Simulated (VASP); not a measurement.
YN:

```xyz
2
Lattice="-0.0959 2.5379 2.5379 2.5379 -0.0959 2.5379 2.5379 2.5379 -0.0959" Properties=species:S:1:pos:R:3 pbc="T T T"
Y    -0.0179   -0.0179   -0.0179
N     1.2628    1.2628    1.2628
```

The cell was built by a generator and needn't be a form met in nature.

The cell isn't the ideal one: shear_111 strain -5.5%.

Base run:

| Property | Result |
| --- | --- |
| Program | VASP 6.6.1 |
| Functional | r2SCAN |
| Potentials or basis | VASP PAW PBE potentials, release 64 (Y_sv, N) |
| Cutoff | 520 eV |
| k mesh | 8 × 8 × 8 |
| Occupations | gaussian, width 0.01 eV |
| Spin | no spin polarisation |

Its results: band gap on the k mesh 2.60 eV, direct; pressure 7.1 GPa; largest force 0.011 eV/Å.

The run is repeated on the same cell with these changes: functional from r2SCAN to HSE06; k mesh from 8 × 8 × 8 to 6 × 6 × 6. What comes out?

Band gap on the k mesh 3.19 eV, indirect (least direct gap 3.33 eV); pressure 5.7 GPa; largest force 0.016 eV/Å.

Several settings changed at once, so the effect can't be laid on one alone.

Caveats: the PAW data sets were made with another functional, which shifts forces and pressure a little.

A k mesh can miss the band edges.

Not every run made on this cell is shown here.

Wall time of the runs with 2 atoms in the input: r2SCAN single point, 63 s; HSE06 single point, 70 min. They ran on one MPI rank of Intel Xeon 6975P-C (Granite Rapids). Launch command: `mpirun -np 1 vasp_std > vasp.out`. Each time covers all that its run computed. The hosts were shared with other jobs, which can slow a run.
